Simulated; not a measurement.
# V3Se4F: competing structures

Computed with DFT PBE, scalar-relativistic, plane waves, PAW. All cells share a 420 eV cutoff and Γ-centred k meshes spaced at most about 0.3 Å⁻¹ (about 0.25 or finer for metals, 2π included). Spin is collinear in cells that carry moments; the others ran without spin or lost their moments.

The zero of energy is the elements' standard structures at the same level (F₂ as a molecule); no fitted shifts are applied.

These are static total energies at zero pressure. Larger cells and other orderings weren't all tried, so the list isn't exhaustive. No Hubbard U is applied to the 3d shell of V. The reference form of Se is held partly by dispersion forces, which this level lacks. The magnetic state reached may not be the lowest.

Invented guesses were relaxed alike, and ends that match in structure, energy and magnetic state were merged. ΔE counts from the first row. Coordination counts F or Se atoms around V (for each partner element, those within 1.25 times its shortest distance or 1.15 times the sum of covalent radii, where it is the nearest in units of that sum or under 1.3; a plus sign parts groups by distance over the sum of covalent radii; a slash parts the counts of unlike sites).

```csv
#,reached from,type and space group,atoms,Å³/atom,coordination,ΔE (meV/atom),gap on mesh (eV),moments
1,CrFe3Sb4 type (P-3m1),P-3m1 (No. 164),8,18.7,V 6/3+4,0,0.00,"parallel, 1.8 μB, with smaller opposite ones on Se"
2,CrFe3Sb4 type (P-3m1),P-3m1 (No. 164),8,17.3,V 6/7,60,0.00,none
3,NbCu3Se4 type (P-43m),P-43m (No. 215),8,20.1,V 4+2,165,0.00,"parallel, 1.9 μB, with smaller opposite ones on Se"
4,Cu3PdAu4 type (P4/mmm),P4/mmm (No. 123),8,15.2,V 8,210,0.00,"parallel, 0.4 μB"
```

The lowest: Space group P-3m1 (No. 164), trigonal, a = 4.022 Å, c = 10.669 Å. Around V on a site of symmetry -3m lie 6 Se at 2.67 Å and 2 V at 3.12 Å; around V on a site of symmetry 3m lie 1 F at 2.21 Å, 3 Se at 2.42 Å, 3 Se at 2.94 Å and 1 V at 3.12 Å; Se on its first site is surrounded by 3 V at 2.67 Å and 3 V at 2.94 Å; around Se on its second site lie 3 V at 2.42 Å and 3 F at 2.77 Å; around F lie 2 V at 2.21 Å and 6 Se at 2.77 Å. Its energy over the elements is −0.67 eV/atom. A negative formation energy is needed for stability but isn't enough: competing phases decide. An observed structure of this formula, if there is one, may be missing.

```
V Se F
1.0
     4.02181    0.00000    0.00000
    -2.01090    3.48299    0.00000
     0.00000    0.00000   10.66929
V Se F
3 4 1
Cartesian
  0.0000 0.0000 5.3346
  0.0000 0.0000 2.2129
  0.0000 0.0000 8.4564
  0.0000 2.3220 4.0148
  2.0109 1.1610 6.6545
  0.0000 2.3220 9.1517
  2.0109 1.1610 1.5175
  0.0000 0.0000 0.0000
```

The second: Space group P-3m1 (No. 164), trigonal, a = 4.194 Å, c = 9.083 Å. Around V on a site of symmetry -3m lie 2 V at 2.45 Å and 6 Se at 2.63 Å; V on a site of symmetry 3m has 1 F at 2.10 Å, 1 V at 2.45 Å, 3 Se at 2.49 Å and 3 Se at 2.81 Å; Se on its first site is surrounded by 3 V at 2.49 Å, 3 F at 2.85 Å and 3 Se at 3.15 Å; F has 2 V at 2.10 Å and 6 Se at 2.85 Å; 1 more site not described. Counting F or Se atoms around V, the first has V 6/3+4 and the second has V 6/7. The first is the arrangement of the second with parallel moments up to 1.8 μB, with smaller opposite ones on Se. Cells relaxed within their symmetry can be saddle points. Some candidate types were left out of the draw beforehand, so a known form may be missing.
